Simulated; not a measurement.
# Calculated field gradients at the nuclei for WO2 under strain

The cell is a diffraction structure from the COD, relaxed with PBE at fixed cell and then changed (z compressed by 1 %, ions relaxed).

```
W O
1.0
     5.57690    0.00000    0.00000
     0.00000    4.89860    0.00000
    -2.89005    0.00000    4.82294
W O
4 8
Cartesian
  1.2423 4.8641 0.0726
  2.8896 2.4148 2.3389
  1.4446 0.0345 4.7503
  -0.2028 2.4838 2.4841
  -0.0467 1.0588 1.1546
  4.1786 3.5081 1.2568
  2.7336 3.8398 3.6683
  -1.4918 1.3905 3.5661
  1.3178 3.4003 1.4198
  2.8141 0.9510 0.9916
  1.3690 1.4983 3.4031
  -0.1272 3.9476 3.8313
```

Atom numbers follow the list; atoms alike are taken as one site, whose name carries the number of the first.

All values are calculated (DFT, PBE, plane waves and PAW, scalar-relativistic, collinear spin, 420 eV cutoff, Γ-centred 8×8×8 k-points, Fermi–Dirac smearing 0.05 eV), not measured. Start moments as typed (μB): 2 on each W, none on the rest.

C_Q = eQV_zz/h, which is 24.18 MHz for Q = 1 b and V_zz = 10²¹ V/m²; η = (V_xx − V_yy)/V_zz. ν_Q = 3|C_Q|/[2I(2I − 1)].

O-17: I = 5/2, Q = -25.58 mb. Quadrupole moments are those of Pyykkö's year-2017 table.

(1) Give the quadrupolar parameters of the distinct sites.

Results:

(1) 

| site | atoms (order as listed) | first shell | C_Q (MHz) | η | ν_Q (MHz) |
| --- | --- | --- | --- | --- | --- |
| O5 | 5, 6, 7, 8 | 3 W at 1.96–2.01 Å; also 1 W at 3.20 Å | -1.97 | 0.61 | 0.295 |
| O9 | 9, 10, 11, 12 | 3 W at 1.99–2.07 Å; also 1 W at 3.34 Å | 1.69 | 0.64 | 0.253 |

At O9 V_zz stands upright on the plane through its three neighbours (within 1°).

W has no stable isotope with a ground-state quadrupole moment in the table, so these sites are left out.

The run finds no gap above 0.1 eV (a metal, or nearly one), so the gradients can move by 10 % or more with the k-mesh. Without spin–orbit coupling the gradients at and beside W can be off by some per cent, at some sites by more. At this changed cell the PBE pressure is 9 GPa. The start moments die out, and the run ends without spin.

Timing: the run behind this (12 atoms in its input) took 3.4 min (wall time) on 4 threads of Intel Xeon Platinum 8259CL (Skylake/Cascade Lake), with a peak memory of 2.6 GiB. The command was `dft run input.yaml --threads 4 --pin off --max-ram 8192MiB --backend cpu --events-out ev --progress --plain --runs-dir out`. The host was shared, so the time is rough. The program was a development build.
